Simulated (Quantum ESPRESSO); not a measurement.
The system is MgSe.

```
Mg Se
1.0
     3.05410    0.00000    0.00000
     0.00000    3.11211    0.00000
     0.00000    0.00000    4.87711
Mg Se
1 1
Direct
  0.00000 0.00000 0.00000
  0.00000 0.50000 0.50000
```

The cell was built by a generator and needn't be a form met in nature.

- Program: Quantum ESPRESSO 7.5
- Task: single point
- Functional: PBE
- Potentials or basis: SSSP 1.3 efficiency PBE
- Cutoff: 748 eV
- Density cutoff: 5987 eV
- k mesh: 9 × 9 × 6
- Occupations: fermi-dirac, width 0.05 eV
- Spin: no spin polarisation

On this cell: pressure -0.3 GPa; largest force under 0.003 eV/Å; band gap on the k mesh none (metal or under the smearing width).

The same run follows on a disturbed copy (atoms moved at random, drawn with an rms of 0.05 Å):

```xyz
2
Lattice="3.0541 0.0000 0.0000 0.0000 3.1121 0.0000 0.0000 0.0000 4.8771" Properties=species:S:1:pos:R:3 pbc="T T T"
Mg   -0.0088    0.0139   -0.0109
Se    0.0291    1.5177    2.4347
```

**Question.** What changes?

**Answer.** The energy (extrapolated to zero smearing) moves by +0.4 meV/atom; pressure -0.3 GPa; largest force 0.033 eV/Å; band gap on the k mesh none (metal or under the smearing width).

Forces on the atoms (eV/Å):
```
Mg  -0.001 -0.031  0.009
Se   0.001  0.031 -0.009
```

Stress tensor (GPa, compression positive):
```
 1.79  0.01  0.00
 0.01  3.60 -0.01
 0.00 -0.01 -6.25
```

Of two timed runs behind this (PBE single point; inputs of 2 atoms), the shorter took 38 s of wall time and the longer 78 s, on one thread of Arm Neoverse V1. Launch command of the longer: `OMP_NUM_THREADS=1 pw.x -in pw.in > pw.out`. The hosts were shared, so the times are rough.
